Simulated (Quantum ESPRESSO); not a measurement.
# InP (I-4m2) in Quantum ESPRESSO: further runs

One crystal, InP, is run at these levels: PBEsol; tasks: relaxation of the atoms.

All numbers are computed with Quantum ESPRESSO 7.5; they aren't measurements. Logs are shortened: lines on timing, memory, paths and dates and some standing lists are left out, and cuts for length are marked.

**1. The crystal as given**

Symmetry: I-4m2, No. 119, tetragonal system. The conventional cell has a = 4.159 Å, b = 4.159 Å, c = 5.822 Å, α = 90.00°, β = 90.00°, γ = 90.00°. In (site symmetry -4m2) has 4 P at 2.54 Å as nearest neighbours. Around P (site symmetry -4m2) lie 4 In at 2.54 Å.

The cell was built by a generator and isn't the measured one.

**2. Relaxation of the atoms, PBEsol**

Contents of pw.in:

```
&CONTROL
  calculation = 'relax'
  prefix = 'pwscf'
  outdir = './tmp'
  pseudo_dir = './pseudo'
  tprnfor = .true.
  tstress = .true.
  disk_io = 'low'
  nstep = 40
  forc_conv_thr = 0.0001
  etot_conv_thr = 1d-05
/
&SYSTEM
  ibrav = 0
  nat = 2
  ntyp = 2
  ecutwfc = 88
  nbnd = 15
  occupations = 'smearing'
  smearing = 'gaussian'
  degauss = 0.00073499
/
&ELECTRONS
  conv_thr = 4d-10
  electron_maxstep = 120
  mixing_beta = 0.5
/
&IONS
  ion_dynamics = 'bfgs'
/
ATOMIC_SPECIES
In   114.8180 In.upf
P     30.9738 P.upf
CELL_PARAMETERS angstrom
   0.0000000000    2.9111940000    2.9406000000
   2.9406000000    0.0000000000    2.9406000000
   2.9406000000    2.9111940000    0.0000000000
ATOMIC_POSITIONS crystal
In     0.0000000000    0.0000000000    0.0000000000
P      0.2500000000    0.2500000000    0.2500000000
K_POINTS automatic
8 8 8 0 0 0
```

Potentials or basis: PseudoDojo 0.4.1 SR PBEsol standard.

Launch:

```
OMP_NUM_THREADS=1 pw.x -in pw.in > pw.out
```

pw.out:

```text
This program is part of the open-source Quantum ESPRESSO suite
     for quantum simulation of materials; please cite
[... 9 lines left out ...]
     --------------------
     sticks:   dense  smooth     PW     G-vecs:    dense   smooth      PW
     Sum        1495    1495    433                37981    37981    5929

     Using Slab Decomposition

     bravais-lattice index     =            0
     lattice parameter (alat)  =       7.8195  a.u.
     unit-cell volume          =     339.7580 (a.u.)^3
     number of atoms/cell      =            2
     number of atomic types    =            2
     number of electrons       =        18.00
     number of Kohn-Sham states=           15
     kinetic-energy cutoff     =      88.0000  Ry
     charge density cutoff     =     352.0000  Ry
     scf convergence threshold =      4.0E-10
     mixing beta               =       0.5000
     number of iterations used =            8  plain     mixing
     energy convergence thresh.=      1.0E-05
     force convergence thresh. =      1.0E-04
     Exchange-correlation= PBESOL
                           (   1   4  10   8   0   0   0)
     nstep                     =           40

     celldm(1)=   7.819489  celldm(2)=   0.000000  celldm(3)=   0.000000
     celldm(4)=   0.000000  celldm(5)=   0.000000  celldm(6)=   0.000000

     crystal axes: (cart. coord. in units of alat)
               a(1) = (   0.000000   0.703545   0.710651 )
               a(2) = (   0.710651   0.000000   0.710651 )
               a(3) = (   0.710651   0.703545   0.000000 )

     reciprocal axes: (cart. coord. in units 2 pi/alat)
               b(1) = ( -0.703580  0.710687  0.703580 )
               b(2) = (  0.703580 -0.710687  0.703580 )
               b(3) = (  0.703580  0.710687 -0.703580 )

     PseudoPot. # 1 for In read from file:
     In.upf
     Pseudo is Norm-conserving + core correction, Zval = 13.0
     Generated using ONCVPSP code by D. R. Hamann
     Using radial grid of 1940 points,  6 beta functions with:
                l(1) =   0
                l(2) =   0
                l(3) =   1
                l(4) =   1
                l(5) =   2
                l(6) =   2

     PseudoPot. # 2 for P  read from file:
     P.upf
     Pseudo is Norm-conserving + core correction, Zval =  5.0
     Generated using ONCVPSP code by D. R. Hamann
     Using radial grid of 1298 points,  6 beta functions with:
                l(1) =   0
                l(2) =   0
                l(3) =   1
                l(4) =   1
                l(5) =   2
                l(6) =   2

     atomic species   valence    mass     pseudopotential
     In               13.00   114.81800     In( 1.00)
     P                 5.00    30.97380     P ( 1.00)

      8 Sym. Ops. (no inversion) found

   Cartesian axes

     site n.     atom                  positions (alat units)
         1        In     tau(   1) = (   0.0000000   0.0000000   0.0000000  )
         2        P      tau(   2) = (   0.3553256   0.3517723   0.3553256  )

     number of k points=    59  Gaussian smearing, width (Ry)=  0.0007
                       cart. coord. in units 2pi/alat
        k(    1) = (   0.0000000   0.0000000   0.0000000), wk =   0.0039062
        k(    2) = (   0.0879475   0.0888359  -0.0879475), wk =   0.0312500
        k(    3) = (   0.1758950   0.1776718  -0.1758950), wk =   0.0312500
        k(    4) = (   0.2638425   0.2665076  -0.2638425), wk =   0.0312500
        k(    5) = (  -0.3517901  -0.3553435   0.3517901), wk =   0.0156250
        k(    6) = (   0.1758950   0.0000000   0.0000000), wk =   0.0156250
[... 51 lines left out ...]
        k(   58) = (  -0.7035801   0.0000000   0.5276851), wk =   0.0156250
        k(   59) = (   0.0000000  -0.7106870   0.0000000), wk =   0.0039062

     Dense  grid:    37981 G-vectors     FFT dimensions: (  48,  48,  48)

     Initial potential from superposition of free atoms

     starting charge      17.9964, renormalised to      18.0000
     Starting wfcs are   13 randomized atomic wfcs +    2 random wfcs

     Self-consistent Calculation

     iteration #  1     ecut=    88.00 Ry     beta= 0.50
     Davidson diagonalization with overlap
     ethr =  1.00E-02,  avg # of iterations =  4.5

     Threshold (ethr) on eigenvalues was too large:
     Diagonalizing with lowered threshold

     Davidson diagonalization with overlap
     ethr =  5.41E-04,  avg # of iterations =  2.1

     total energy              =    -146.44704006 Ry
     estimated scf accuracy    <       0.09522012 Ry

     iteration #  2     ecut=    88.00 Ry     beta= 0.50
     Davidson diagonalization with overlap
     ethr =  5.29E-04,  avg # of iterations =  2.1

     total energy              =    -146.46728073 Ry
     estimated scf accuracy    <       0.00638676 Ry

     iteration #  3     ecut=    88.00 Ry     beta= 0.50
     Davidson diagonalization with overlap
     ethr =  3.55E-05,  avg # of iterations =  6.5

     total energy              =    -146.46767772 Ry
     estimated scf accuracy    <       0.00116358 Ry
[... 33 lines left out ...]
     total energy              =    -146.46773734 Ry
     estimated scf accuracy    <          2.1E-09 Ry

     iteration #  9     ecut=    88.00 Ry     beta= 0.50
     Davidson diagonalization with overlap
     ethr =  1.19E-11,  avg # of iterations =  2.0

     total energy              =    -146.46773735 Ry
     estimated scf accuracy    <          4.5E-10 Ry

     iteration # 10     ecut=    88.00 Ry     beta= 0.50
     Davidson diagonalization with overlap
     ethr =  2.48E-12,  avg # of iterations =  2.2

     End of self-consistent calculation

          k = 0.0000 0.0000 0.0000 (  4701 PWs)   bands (ev):

    -7.1748  -7.1748  -7.1721  -7.0219  -7.0208  -4.5070   7.0216   7.0216
     7.0686   7.6487  11.0436  11.0585  11.0585  15.3983  16.3418

          k = 0.0879 0.0888-0.0879 (  4748 PWs)   bands (ev):

    -7.1927  -7.1672  -7.1655  -7.0217  -7.0209  -4.3278   5.4606   6.8291
     6.8669   8.6167  11.1938  11.3358  11.3371  15.7101  15.8178

          k = 0.1759 0.1777-0.1759 (  4746 PWs)   bands (ev):

    -7.2358  -7.1513  -7.1496  -7.0189  -7.0186  -3.8264   3.5494   6.4471
     6.4976   8.7403  11.7438  11.7688  12.2770  15.5237  15.5591

          k = 0.2638 0.2665-0.2638 (  4725 PWs)   bands (ev):

    -7.2762  -7.1395  -7.1376  -7.0128  -7.0112  -3.1526   1.9480   6.1367
     6.1984   8.5275  11.7876  11.8500  13.5947  15.8087  16.4782
[... 23 lines left out ...]
    -7.2957  -7.1316  -7.1237  -7.0179  -7.0064  -2.7011   1.4022   5.1988
     5.8139   9.2949  11.3508  12.3224  13.9577  16.1807  17.5441

          k =-0.1759-0.3553 0.3518 (  4740 PWs)   bands (ev):

    -7.2894  -7.1323  -7.1275  -7.0153  -7.0112  -2.8344   1.6385   5.0735
     6.0439   9.3313  11.5293  12.1311  13.7697  16.1303  16.5273

          k =-0.0879-0.2665 0.2638 (  4733 PWs)   bands (ev):

    -7.2599  -7.1404  -7.1381  -7.0244  -7.0124  -3.4682   2.9267   5.2780
     6.4407   9.4760  11.7108  11.9100  12.4759  14.9541  16.6088

          k = 0.0000-0.1777 0.1759 (  4761 PWs)   bands (ev):

    -7.2208  -7.1574  -7.1516  -7.0255  -7.0166  -4.0395   4.4513   5.9236
     6.8103   9.3026  11.0851  11.4790  12.1540  14.9289  15.8707

          k = 0.3518 0.0000 0.0000 (  4743 PWs)   bands (ev):

    -7.2757  -7.1233  -7.1217  -7.0448  -7.0038  -3.6081   3.6441   5.6102
     5.6330   9.4346  10.0903  13.2997  13.4209  13.8284  17.0072

          k = 0.4397 0.0888-0.0879 (  4732 PWs)   bands (ev):

    -7.3044  -7.1101  -7.1052  -7.0493  -6.9985  -3.0796   2.5872   4.9945
     5.3176   9.4504  10.3206  13.1065  13.8702  15.4351  17.4580

          k =-0.1759-0.5330 0.5277 (  4733 PWs)   bands (ev):

    -7.3150  -7.1124  -7.0990  -7.0412  -7.0005  -2.5115   1.6533   4.2695
     5.2943   9.5098  11.3706  13.1117  13.6616  16.3735  17.7591

          k =-0.0879-0.4442 0.4397 (  4740 PWs)   bands (ev):

    -7.3072  -7.1205  -7.1039  -7.0275  -7.0118  -2.4100   1.5241   3.8899
     5.5575   9.7156  11.8750  13.2213  13.7593  15.5815  16.2014

          k = 0.0000-0.3553 0.3518 (  4728 PWs)   bands (ev):

    -7.2866  -7.1286  -7.1199  -7.0230  -7.0159  -2.8982   2.2159   4.1472
     6.0162   9.9846  12.0115  12.4787  12.6435  15.0578  17.3530

          k = 0.5277 0.0000-0.0000 (  4746 PWs)   bands (ev):

    -7.3350  -7.0864  -7.0836  -7.0642  -6.9915  -2.6911   2.0224   4.9440
     4.9557   8.8481   9.5880  15.0853  15.1120  15.2721  17.5434

          k =-0.0879-0.6219 0.6156 (  4747 PWs)   bands (ev):

    -7.3440  -7.0849  -7.0768  -7.0619  -6.9915  -2.2544   1.4442   4.3453
     4.8674   9.0324   9.9160  14.7729  15.3503  16.5203  17.9021

          k =-0.0000-0.5330 0.5277 (  4734 PWs)   bands (ev):

    -7.3299  -7.1012  -7.0835  -7.0479  -7.0014  -2.1209   1.3578   3.6775
     5.0944   9.3094  11.3859  14.4461  14.5080  15.1925  16.8680
[... 58 lines left out ...]
    -7.2735  -7.1316  -7.1240  -7.0366  -7.0063  -3.4148   3.1012   5.0496
     5.9353  10.1779  10.4777  12.1551  13.1814  14.7558  17.1298

          k =-0.1759-0.5330 0.7036 (  4743 PWs)   bands (ev):

    -7.3231  -7.1026  -7.0902  -7.0516  -6.9972  -2.5708   1.8852   4.4216
     4.9155   9.8491  10.3112  13.0642  15.1373  15.6349  18.4306

          k =-0.0879-0.4442 0.6156 (  4735 PWs)   bands (ev):

    -7.3231  -7.1101  -7.0849  -7.0432  -7.0039  -2.1843   1.4398   3.8659
     4.7530  10.1667  11.4157  12.8629  14.4867  15.7461  18.0367

          k = 0.0000-0.3553 0.5277 (  4732 PWs)   bands (ev):

    -7.3122  -7.1194  -7.0921  -7.0342  -7.0104  -2.3106   1.5823   3.7379
     5.0627  10.4808  11.7928  12.3261  14.5620  15.1050  16.8483

          k =-0.2638 0.6219-0.4397 (  4735 PWs)   bands (ev):

    -7.2971  -7.1262  -7.1097  -7.0327  -7.0062  -2.7963   1.9974   4.4716
     5.5464  10.1646  11.1327  12.2391  13.6853  15.5785  17.7190

          k =-0.1759 0.7107-0.5277 (  4743 PWs)   bands (ev):

    -7.3232  -7.1047  -7.0879  -7.0517  -6.9972  -2.5705   1.8924   4.4448
     4.9042   9.8298  10.2931  12.9390  15.2647  15.6068  18.3042

          k =-0.7036 0.1777 0.0000 (  4742 PWs)   bands (ev):

    -7.3422  -7.0886  -7.0778  -7.0563  -6.9946  -2.0746   1.2786   4.3547
     4.3598   9.6454  10.0983  14.7094  14.7297  16.8944  18.0893
[... 88 lines left out ...]
    -7.3458  -7.0843  -7.0769  -7.0636  -6.9903  -2.2248   1.4980   4.3112
     4.8106   8.9669   9.8316  14.8115  15.3241  16.5613  17.8818

          k =-0.5277-0.0000 0.5277 (  4736 PWs)   bands (ev):

    -7.3314  -7.1000  -7.0836  -7.0497  -7.0002  -2.1030   1.3967   3.6812
     5.0362   9.2356  11.3028  14.4866  14.4877  15.1915  16.8321

          k =-0.7036 0.0000 0.5277 (  4730 PWs)   bands (ev):

    -7.3441  -7.0898  -7.0767  -7.0572  -6.9934  -2.0463   1.3298   4.3179
     4.3300   9.5646   9.9915  14.6135  14.7058  16.9986  18.1582

          k = 0.0000-0.7107 0.0000 (  4744 PWs)   bands (ev):

    -7.3597  -7.0747  -7.0687  -7.0687  -6.9853  -2.0808   1.2664   4.6513
     4.6513   8.6347   9.1393  16.2102  16.5412  16.5412  17.7924

     the Fermi energy is     7.1599 ev

!    total energy              =    -146.46773735 Ry
     estimated scf accuracy    <          7.1E-11 Ry
     smearing contrib. (-TS)   =      -0.00000000 Ry
     internal energy E=F+TS    =    -146.46773735 Ry

     The total energy is F=E-TS. E is the sum of the following terms:
     one-electron contribution =     -49.73263679 Ry
     hartree contribution      =      36.73308613 Ry
     xc contribution           =     -43.75496195 Ry
     ewald contribution        =     -89.71322473 Ry

     convergence has been achieved in  10 iterations

     Forces acting on atoms (cartesian axes, Ry/au):

     atom    1 type  1   force =     0.00000000    0.00000000    0.00000000
     atom    2 type  2   force =     0.00000000    0.00000000    0.00000000

     Total force =     0.000000     Total SCF correction =     0.000000

     Computing stress (Cartesian axis) and pressure

          total   stress  (Ry/bohr**3)                   (kbar)     P=        6.81
   0.00003706   0.00000000  -0.00000000            5.45        0.00       -0.00
   0.00000000   0.00006486  -0.00000000            0.00        9.54       -0.00
  -0.00000000  -0.00000000   0.00003706           -0.00       -0.00        5.45

     BFGS Geometry Optimization
     Energy error            =      2.4E-63 Ry
     Gradient error          =      3.5E-32 Ry/Bohr

     bfgs converged in   1 scf cycles and   0 bfgs steps
     (criteria: energy <  1.0E-05 Ry, force <  1.0E-04 Ry/Bohr)

     End of BFGS Geometry Optimization

     Final energy             =    -146.4677373451 Ry
Begin final coordinates

ATOMIC_POSITIONS (crystal)
In               0.0000000000        0.0000000000        0.0000000000
P                0.2500000000        0.2500000000        0.2500000000
End final coordinates

=------------------------------------------------------------------------------=
   JOB DONE.
=------------------------------------------------------------------------------=
```

Run time: 1.7 min. Hardware: 1 thread of AMD EPYC 7R43 (Zen 3), shared host; peak memory 0.13 GiB.

Results:

```
Free energy             : -1992.7951 eV
Pressure after relaxing : 0.7 GPa
Band gap on the k mesh  : 0.58 eV, direct
```

Final structure:
```cif
data_structure
_symmetry_space_group_name_H-M 'P 1'
_symmetry_Int_Tables_number 1
_cell_length_a 4.1379
_cell_length_b 4.1586
_cell_length_c 4.1379
_cell_angle_alpha 59.834
_cell_angle_beta 60.332
_cell_angle_gamma 59.834
_cell_volume 50.35
loop_
_atom_site_label
_atom_site_type_symbol
_atom_site_fract_x
_atom_site_fract_y
_atom_site_fract_z
_atom_site_occupancy
In1 In 0.00000 0.00000 0.00000 1
P1 P 0.25000 0.25000 0.25000 1
```

Caveat: the relaxation stopped at its first step, so nothing moved; spin-orbit coupling is left out, which moves the levels of the heavy elements.

**3. Relaxation of the atoms, PBEsol**

This run uses another cell than the first one, of 25.68 Å³/atom, 1.020 times its volume.

Changes to pw.in since step 2:

```diff
@@ -34,5 +34,5 @@
 CELL_PARAMETERS angstrom
-   0.0000000000    2.9111940000    2.9406000000
-   2.9406000000    0.0000000000    2.9406000000
-   2.9406000000    2.9111940000    0.0000000000
+   0.0000000000    2.9406000000    2.9700060000
+   2.9406000000    0.0000000000    2.9700060000
+   2.9406000000    2.9406000000    0.0000000000
 ATOMIC_POSITIONS crystal
```

Potentials or basis: PseudoDojo 0.4.1 SR PBEsol standard.

Launch:

```
OMP_NUM_THREADS=1 pw.x -in pw.in > pw.out
```

pw.out:

```text
This program is part of the open-source Quantum ESPRESSO suite
     for quantum simulation of materials; please cite
[... 9 lines left out ...]
     --------------------
     sticks:   dense  smooth     PW     G-vecs:    dense   smooth      PW
     Sum        1511    1511    435                38701    38701    6019

     Using Slab Decomposition

     bravais-lattice index     =            0
     lattice parameter (alat)  =       7.8981  a.u.
     unit-cell volume          =     346.6218 (a.u.)^3
     number of atoms/cell      =            2
     number of atomic types    =            2
     number of electrons       =        18.00
     number of Kohn-Sham states=           15
     kinetic-energy cutoff     =      88.0000  Ry
     charge density cutoff     =     352.0000  Ry
     scf convergence threshold =      4.0E-10
     mixing beta               =       0.5000
     number of iterations used =            8  plain     mixing
     energy convergence thresh.=      1.0E-05
     force convergence thresh. =      1.0E-04
     Exchange-correlation= PBESOL
                           (   1   4  10   8   0   0   0)
     nstep                     =           40

     celldm(1)=   7.898075  celldm(2)=   0.000000  celldm(3)=   0.000000
     celldm(4)=   0.000000  celldm(5)=   0.000000  celldm(6)=   0.000000

     crystal axes: (cart. coord. in units of alat)
               a(1) = (   0.000000   0.703580   0.710616 )
               a(2) = (   0.703580   0.000000   0.710616 )
               a(3) = (   0.703580   0.703580   0.000000 )

     reciprocal axes: (cart. coord. in units 2 pi/alat)
               b(1) = ( -0.710651  0.710651  0.703615 )
[... 118 lines left out ...]
     ethr =  5.36E-04,  avg # of iterations =  1.8

     total energy              =    -146.44701630 Ry
     estimated scf accuracy    <       0.09418852 Ry
[... 57 lines left out ...]
     iteration # 10     ecut=    88.00 Ry     beta= 0.50
     Davidson diagonalization with overlap
     ethr =  3.15E-12,  avg # of iterations =  2.1

     End of self-consistent calculation

          k = 0.0000 0.0000 0.0000 (  4861 PWs)   bands (ev):

    -7.3866  -7.3839  -7.3839  -7.2425  -7.2415  -4.6251   6.7517   6.7991
     6.7991   7.2867  10.7943  10.7943  10.8097  15.0512  16.0554
[... 288 lines left out ...]
    -7.5560  -7.2886  -7.2871  -7.2871  -7.2099  -2.3329   1.0164   4.5395
     4.5395   8.4857   9.0057  15.7052  16.1650  16.1650  17.5778

     the Fermi energy is     6.8928 ev

!    total energy              =    -146.46773829 Ry
     estimated scf accuracy    <          6.7E-11 Ry
     smearing contrib. (-TS)   =      -0.00000000 Ry
     internal energy E=F+TS    =    -146.46773829 Ry

     The total energy is F=E-TS. E is the sum of the following terms:
     one-electron contribution =     -50.66762000 Ry
     hartree contribution      =      37.05136322 Ry
     xc contribution           =     -43.73439917 Ry
     ewald contribution        =     -89.11708235 Ry

     convergence has been achieved in  10 iterations

     Forces acting on atoms (cartesian axes, Ry/au):

     atom    1 type  1   force =    -0.00000000    0.00000000   -0.00000000
     atom    2 type  2   force =     0.00000000    0.00000000    0.00000000

     Total force =     0.000000     Total SCF correction =     0.000000

     Computing stress (Cartesian axis) and pressure

          total   stress  (Ry/bohr**3)                   (kbar)     P=       -6.51
  -0.00003458   0.00000000   0.00000000           -5.09        0.00        0.00
   0.00000000  -0.00003458  -0.00000000            0.00       -5.09       -0.00
   0.00000000  -0.00000000  -0.00006368            0.00       -0.00       -9.37

     BFGS Geometry Optimization
     Energy error            =      3.7E-63 Ry
     Gradient error          =      3.5E-32 Ry/Bohr

     bfgs converged in   1 scf cycles and   0 bfgs steps
     (criteria: energy <  1.0E-05 Ry, force <  1.0E-04 Ry/Bohr)

     End of BFGS Geometry Optimization

     Final energy             =    -146.4677382944 Ry
Begin final coordinates

ATOMIC_POSITIONS (crystal)
In               0.0000000000        0.0000000000        0.0000000000
P                0.2500000000        0.2500000000        0.2500000000
End final coordinates

=------------------------------------------------------------------------------=
   JOB DONE.
=------------------------------------------------------------------------------=
```

Wall time 91 s (1 thread of AMD EPYC 7R43 (Zen 3), shared host); peak memory 0.13 GiB.

Results:

| Quantity | Value |
| --- | --- |
| Free energy | -1992.7951 eV |
| Pressure after relaxing | -0.7 GPa |
| Band gap on the k mesh | 0.49 eV, direct |

Final structure:
```
In P
1.0
     0.00000    2.94060    2.97001
     2.94060    0.00000    2.97001
     2.94060    2.94060    0.00000
In P
1 1
Direct
  0.00000 0.00000 0.00000
  0.25000 0.25000 0.25000
```

Caveat: the relaxation stopped at its first step, so nothing moved; spin-orbit coupling is left out, which moves the levels of the heavy elements. A hybrid or GW would open this gap; PBEsol tends to underestimate it.

(Continued in part 2 of 2.)
